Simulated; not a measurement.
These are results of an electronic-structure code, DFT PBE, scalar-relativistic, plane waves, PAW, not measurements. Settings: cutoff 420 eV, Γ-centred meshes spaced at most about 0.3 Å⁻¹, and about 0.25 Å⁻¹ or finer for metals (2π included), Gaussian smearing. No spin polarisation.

The zero of energy is the elements' standard structures at the same level; no fitted shifts are applied.

These are static total energies at zero pressure. Larger cells and other orderings weren't all tried, so the list isn't exhaustive. Spin polarisation was left out, though Ni can carry moments; a magnetic state may lie lower.

A search for Ti3Si4Ni gave 5 distinct relaxed structures. Coordination counts Si atoms around Ni and Ti (those within 1.25 times the shortest such distance or 1.15 times the sum of covalent radii, 1.27 where that leaves under three; a plus sign parts nearer from farther groups; a slash parts the counts of unlike sites). Cells relaxed within their symmetry can be saddle points.

**Question.** Which structure of Ti3Si4Ni came out lowest?

**Answer.** The one with space group P1 (No. 1), reached from: a relaxed cell, shaken at random and relaxed again. It has a = 4.799 Å, b = 4.860 Å, c = 4.985 Å, α = 83.2°, β = 77.3°, γ = 89.8°, 14.1 Å³/atom, no gap on the mesh. Around Ti on its first site lie 7 Si at 2.48–2.88 Å, 2 Ni at 2.77–2.88 Å and 3 Ti at 2.87–2.97 Å; Ti on its second site is surrounded by 7 Si at 2.59–2.80 Å, 3 Ti at 2.81–2.97 Å and 2 Ni at 3.00 Å; Si on its first site is surrounded by 1 Ni at 2.35 Å, 4 Si at 2.51–2.74 Å and 5 Ti at 2.57–2.72 Å; Ni is surrounded by 5 Si at 2.31–2.47 Å and 6 Ti at 2.77–3.00 Å; 4 more sites not described. Its energy over the elements is −0.56 eV/atom. It lies below the elements, which doesn't yet make it stable against other compounds or structures. An observed structure of this formula, if there is one, may be missing.

```
CELL_PARAMETERS angstrom
4.79910 0.00000 0.00000
0.01657 4.85954 0.00000
1.09464 0.58905 4.82764
ATOMIC_POSITIONS crystal
Ti 0.36195 0.17577 0.35526
Ti 0.78717 0.25959 0.69235
Ti 0.69502 0.65420 0.06963
Si 0.61966 0.76279 0.57363
Si 0.88510 0.13201 0.19110
Si 0.15643 0.67001 0.35475
Si 0.25234 0.42131 0.86612
Ni 0.24233 0.92433 0.89717
```

**Question.** How much higher is the Pmm2 structure with 14.3 Å³/atom and coordination Ti 6/8, Ni 6 (reached from: Ti/Ni ordered on a cell of TiSi)?

**Answer.** 84 meV/atom. It has no gap on its mesh. It holds Si–Si chains (shortest 2.54 Å).

**Question.** How much higher is the R3 structure with 14.3 Å³/atom and coordination Ti 7, Ni 1+6 (reached from: Ti/Ni ordered on a cell of SiNi)?

**Answer.** 64 meV/atom. It has no gap on its mesh.

Some structure types and database cells were kept out of the candidates from the start, so a known form may be missing.
